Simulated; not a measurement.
# Ta: LDA, GGA and meta-GGA on one cell

How much do pressure and electronic structure of Ta hang on the functional? The cell is held and solved under LDA, PBEsol, r²SCAN.

Method: DFT, scalar-relativistic, functionals as named in each step.

1 further run of the same task is left out (set aside as unsound or not needed).

## Step 1: Starting point

Symmetry: Im-3m, No. 229, cubic system. Conventional cell: a = 3.321 Å, b = 3.321 Å, c = 3.321 Å, α = 90.00°, β = 90.00°, γ = 90.00°. Ta (site symmetry m-3m) is surrounded by 8 Ta at 2.88 Å.

As a file:

```xyz
1
Lattice="-1.6604 1.6604 1.6604 1.6604 -1.6604 1.6604 1.6604 1.6604 -1.6604" Properties=species:S:1:pos:R:3 pbc="T T T"
Ta    0.0000    0.0000    0.0000
```

## Step 2: LDA, LAPW

File input.yaml:

```yaml
crystal:
  lattice:
    - [-1.6604479037, 1.6604479037, 1.6604479037]
    - [1.6604479037, -1.6604479037, 1.6604479037]
    - [1.6604479037, 1.6604479037, -1.6604479037]
  atoms:
    - { symbol: Ta, position: [0.0, 0.0, 0.0] }
kpoints:
  mp_grid: { grid: [16, 16, 16] }
  band_path:
    path:
      - [0.0, 0.0, 0.0]
      - [0.5, -0.5, 0.5]
      - [0.0, 0.0, 0.5]
      - [0.0, 0.0, 0.0]
      - [0.25, 0.25, 0.25]
      - [0.5, -0.5, 0.5]
      - [0.25, 0.25, 0.25]
      - [0.0, 0.0, 0.5]
    npoints: 5
scf:
  occupations: { method: fermi_dirac, width: 0.08 }
hamiltonian:
  xc: lda
  pseudopotentials: { kind: all_electron, lapw: { basis_error: 0.001 } }
output:
  forces: true
  stress: true
  eigenvalues: true
```

## Step 3: LDA, PAW

input.yaml, as its differences from that of step 2:

```diff
@@ -24,3 +24,3 @@
   xc: lda
-  pseudopotentials: { kind: all_electron, lapw: { basis_error: 0.001 } }
+  pseudopotentials: { kind: paw }
 output:
@@ -29 +29,2 @@
   eigenvalues: true
+  efg: { contact_densities: true }
```

## Step 4: PBEsol, LAPW

input.yaml, as its differences from that of step 3:

```diff
@@ -23,4 +23,4 @@
 hamiltonian:
-  xc: lda
-  pseudopotentials: { kind: paw }
+  xc: pbesol
+  pseudopotentials: { kind: all_electron, lapw: { basis_error: 0.001 } }
 output:
@@ -29,2 +29 @@
   eigenvalues: true
-  efg: { contact_densities: true }
```

## Step 5: PBEsol, PAW

input.yaml, as its differences from that of step 4:

```diff
@@ -24,3 +24,3 @@
   xc: pbesol
-  pseudopotentials: { kind: all_electron, lapw: { basis_error: 0.001 } }
+  pseudopotentials: { kind: paw }
 output:
@@ -29 +29,2 @@
   eigenvalues: true
+  efg: { contact_densities: true }
```

## Step 6: r²SCAN, LAPW

input.yaml, as its differences from that of step 5:

```diff
@@ -23,4 +23,4 @@
 hamiltonian:
-  xc: pbesol
-  pseudopotentials: { kind: paw }
+  xc: r2scan
+  pseudopotentials: { kind: all_electron, lapw: { basis_error: 0.001 } }
 output:
@@ -29,2 +29 @@
   eigenvalues: true
-  efg: { contact_densities: true }
```

## Step 7: r²SCAN, PAW

input.yaml, as its differences from that of step 6:

```diff
@@ -24,3 +24,3 @@
   xc: r2scan
-  pseudopotentials: { kind: all_electron, lapw: { basis_error: 0.001 } }
+  pseudopotentials: { kind: paw }
 output:
@@ -29 +29,2 @@
   eigenvalues: true
+  efg: { contact_densities: true }
```

(Steps that only read results are left out.)

**Question.** What will these runs give? Wanted: pressure, LDA; pressure, PBEsol; pressure, r²SCAN.

The runs gave:

| quantity | value |
| --- | --- |
| pressure, LDA (LAPW) | -11.78 GPa |
| pressure, PBEsol (LAPW) | -6.73 GPa |
| pressure, r²SCAN (LAPW) | -2.57 GPa |

In words: LAPW pressures run LDA (-11.8 GPa) < PBEsol (-6.7 GPa) < r²SCAN (-2.6 GPa); a lower pressure means a smaller equilibrium volume. Over the pairs set side by side here (LDA, PBEsol, r²SCAN), PAW stays within 0.07 GPa of LAPW. Spin-orbit coupling is left out, though the cell holds Ta; in elements this heavy it can shift bands and gaps by tenths of an eV.

Time and hardware: 6 timed runs behind this took 2.1 to 12 s of wall time each (median 6.5 s), on one thread (processor not recorded). The program was a development build.
